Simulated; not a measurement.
Cu Kα1 powder pattern (kinematic, no thermal factors).
2θ (°) (relative intensity): 11.12 (6), 19.49 (3), 22.35 (25), 22.49 (5), 27.70 (1), 29.82 (3), 29.93 (47), 35.88 (1), 39.32 (1), 39.57 (70), 41.23 (1), 44.25 (100), 45.62 (4), 45.92 (15), 45.99 (1), 50.33 (1), 57.21 (23), 61.95 (5), 62.19 (6), 65.43 (5), 65.91 (9), 71.11 (6), 75.05 (40), 76.05 (3), 84.57 (15), 85.23 (7), 89.54 (2)

The pattern is computed from a structure relaxed with the program, DFT PBE, scalar-relativistic, plane waves, PAW. No spin polarisation. Its elements are Mo, Si, Ti.

**Question.** Give the structure.

**Answer.** TiSi$_{8}$Mo$_{3}$.
Space group P4/mmm (No. 123). a = 4.551 Å, b = 4.551 Å, c = 7.948 Å, α = 90.00°, β = 90.00°, γ = 90.00°
```json
{"atom": "Ti", "site": "1a", "symmetry": "4/mmm", "x": "0.0000", "y": "0.0000", "z": "0.0000"}
{"atom": "Si", "site": "2g", "symmetry": "4mm", "x": "0.0000", "y": "0.0000", "z": "0.3326"}
{"atom": "Si", "site": "4i", "symmetry": "2mm.", "x": "0.0000", "y": "0.5000", "z": "0.8340"}
{"atom": "Si", "site": "2h", "symmetry": "4mm", "x": "0.5000", "y": "0.5000", "z": "0.3358"}
{"atom": "Mo", "site": "2e", "symmetry": "mmm.", "x": "0.0000", "y": "0.5000", "z": "0.5000"}
{"atom": "Mo", "site": "1c", "symmetry": "4/mmm", "x": "0.5000", "y": "0.5000", "z": "0.0000"}
```

A pattern alone doesn't exclude other cells with like lines; this is the one computed.

It was reached by relaxing an invented guess, and it needn't be the stable form of this composition.

Wall time of the runs with 12 atoms in the input, where recorded: PBE single point, 3.8 min; PBE cell relaxation, 5 min. They ran on one thread of Intel Xeon at 2.5 GHz (Skylake/Cascade Lake). Launch command: `dft run input.yaml --threads 1 --pin off --max-ram 2560MiB --backend cpu --events-out ev --progress --plain --runs-dir out`. This isn't a like-for-like benchmark. The hosts were shared with other jobs. The program was a development build.
